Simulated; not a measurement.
Method: DFT PBE, scalar-relativistic, plane waves, PAW. All cells share a 420 eV cutoff and Γ-centred k meshes spaced about 0.3 Å⁻¹ or finer (0.25 for metals, 2π included). No spin polarisation.

Temperature and zero-point effects are left out.

Two forms of ZnSi₂N were relaxed alike.

A.

```yaml
crystal:
  lattice:
    - [6.36339, 0.00000, 0.00000]
    - [0.00000, 7.18151, 0.00000]
    - [0.00000, 0.00000, 5.23983]
  atoms:
    - { symbol: Zn, position: [0.34753, 0.17039, 0.44460] }
    - { symbol: Zn, position: [0.84753, 0.32961, 0.44460] }
    - { symbol: Zn, position: [0.65247, 0.82961, 0.94460] }
    - { symbol: Zn, position: [0.15247, 0.67039, 0.94460] }
    - { symbol: Si, position: [0.42880, 0.60024, 0.52276] }
    - { symbol: Si, position: [0.06830, 0.60330, 0.40990] }
    - { symbol: Si, position: [0.92880, 0.89976, 0.52276] }
    - { symbol: Si, position: [0.56830, 0.89670, 0.40990] }
    - { symbol: Si, position: [0.57120, 0.39976, 0.02276] }
    - { symbol: Si, position: [0.93170, 0.39670, 0.90990] }
    - { symbol: Si, position: [0.07120, 0.10024, 0.02276] }
    - { symbol: Si, position: [0.43170, 0.10329, 0.90990] }
    - { symbol: N, position: [0.46921, 0.59318, 0.85774] }
    - { symbol: N, position: [0.96921, 0.90682, 0.85774] }
    - { symbol: N, position: [0.53079, 0.40682, 0.35774] }
    - { symbol: N, position: [0.03079, 0.09318, 0.35774] }
```

B.

```yaml
crystal:
  lattice:
    - [2.79368, 0.00000, 0.00000]
    - [-1.39684, 2.41940, 0.00000]
    - [0.00000, 0.00000, 7.78843]
  atoms:
    - { symbol: Zn, position: [0.00000, 0.00000, 0.24622] }
    - { symbol: Si, position: [0.00000, 0.00000, 0.93094] }
    - { symbol: Si, position: [0.66667, 0.33333, 0.56689] }
    - { symbol: N, position: [0.66667, 0.33333, 0.82073] }
```

**Question.** Which would you expect to be lower, and how large is the difference?

**Answer.** B is lower, by 40 meV/atom. A has space group Pna2_1 (No. 33), 15.0 Å³/atom and no gap on its mesh; B has space group P3m1 (No. 156), 13.2 Å³/atom and no gap. A holds Si–Si chains (shortest 2.37 Å); in B the shortest Si–Si distance is 2.79 Å, near bonding range too. In A, Zn has 2 N at 2.11–2.14 Å and 2 Si at 2.42–2.54 Å; around Si on its first site lie 2 N at 1.76–1.77 Å and 2 Si at 2.37–2.38 Å; N is surrounded by 2 Si at 1.76–1.77 Å and 2 Zn at 2.11–2.14 Å; 1 more site not described. In B, Zn is surrounded by 1 Si at 2.46 Å, 6 Zn at 2.79 Å and 3 Si at 2.97 Å; around Si on its first site lie 3 N at 1.83 Å and 1 Zn at 2.46 Å; around N lie 3 Si at 1.83 Å and 1 Si at 1.98 Å; 1 more site not described. Both come from trial cells of a structure search, whose lowest cell (Pmm2, 14.9 Å³/atom) lies 116 meV/atom below the lower of the two.

No dispersion correction is applied, so the spacing and binding between layers, chains or molecules are poorly described (P3m1), and this can change margins and order among such cells. In P3m1 an odd number of electrons in the primitive cell allows no gap without spin; a larger cell or a magnetic state could open one. Trial moments fell under 0.15 μB along the way in Pna2_1 and P3m1; another start might hold them. Cells relaxed within their symmetry can be saddle points. Some candidate types were left out of the draw beforehand, so a known form may be missing.

Wall-clock times with 4 to 16 atoms in the input, where recorded: PBE single point (4 runs), 3.4 to 83 s each; PBE cell relaxation (3 runs), 36 s to 4.7 min each. They ran on one thread of Intel Xeon 6975P-C (Granite Rapids). Launch command: `dft run input.yaml --threads 1 --pin off --max-ram 2560MiB --backend cpu --events-out ev --progress --plain --runs-dir out`. The times give a sense of scale, and aren't a controlled comparison. The hosts were shared, so the times are rough. The program was a development build.
